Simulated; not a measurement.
Level of theory: DFT PBE, scalar-relativistic, plane waves, PAW. Settings: cutoff 420 eV, Γ-centred meshes spaced at most about 0.3 Å⁻¹, and about 0.25 Å⁻¹ or finer for metals (2π included), Gaussian smearing. Spin is collinear in cells that carry moments; the others ran without spin or lost their moments.

Temperature and zero-point effects are left out.

Two relaxed structures of SiGe3Ru:

A. (parallel moments up to 1.7 μB)

```yaml
crystal:
  lattice:
    - [4.67760, 0.00000, 0.00000]
    - [0.00000, 4.67760, 0.00000]
    - [0.00000, 0.00000, 4.67760]
  atoms:
    - { symbol: Si, position: [0.50000, 0.50000, 0.50000] }
    - { symbol: Ge, position: [0.00000, 0.50000, 0.50000] }
    - { symbol: Ge, position: [0.50000, 0.00000, 0.50000] }
    - { symbol: Ge, position: [0.50000, 0.50000, 0.00000] }
    - { symbol: Ru, position: [0.00000, 0.00000, 0.00000] }
```

B. (no moments)

```yaml
crystal:
  lattice:
    - [4.76146, 0.00000, 0.00000]
    - [0.00000, 4.76146, 0.00000]
    - [0.00000, 0.00000, 4.76146]
  atoms:
    - { symbol: Si, position: [0.50000, 0.50000, 0.50000] }
    - { symbol: Ge, position: [0.50000, 0.00000, 0.00000] }
    - { symbol: Ge, position: [0.00000, 0.50000, 0.00000] }
    - { symbol: Ge, position: [0.00000, 0.00000, 0.50000] }
    - { symbol: Ru, position: [0.00000, 0.00000, 0.00000] }
```

Question: Which placement of the atoms is lower in energy, and by how much?

Answer: B is lower, by 0.60 eV/atom. The two share one framework of sites and differ in which element sits where. A has the antiperovskite type, space group Pm-3m (No. 221), 20.5 Å³/atom and no gap on its mesh; B has the antiperovskite type, space group Pm-3m (No. 221), 21.6 Å³/atom and no gap. Counting Ge or Si atoms around Ru (for each partner element, those within 1.25 times its shortest distance or 1.15 times the sum of covalent radii, where it is the nearest in units of that sum or under 1.3; the shortest distance is added where it exceeds 1.18 times the sum of covalent radii), A has Ru 12 from 3.3 Å and B has Ru 6. Their magnetic states differ too. The lower one is the more open, so pressure narrows the difference. Even the lower one lies +0.56 eV/atom against the reference forms of the elements (uncorrected), so neither is stable at this level. Both come from invented guesses. The lowest form computed isn't among them: it has space group P-6c2 (No. 188), 17.5 Å³/atom and lies 0.38 eV/atom below the best shown.

Another magnetic order may lie lower.
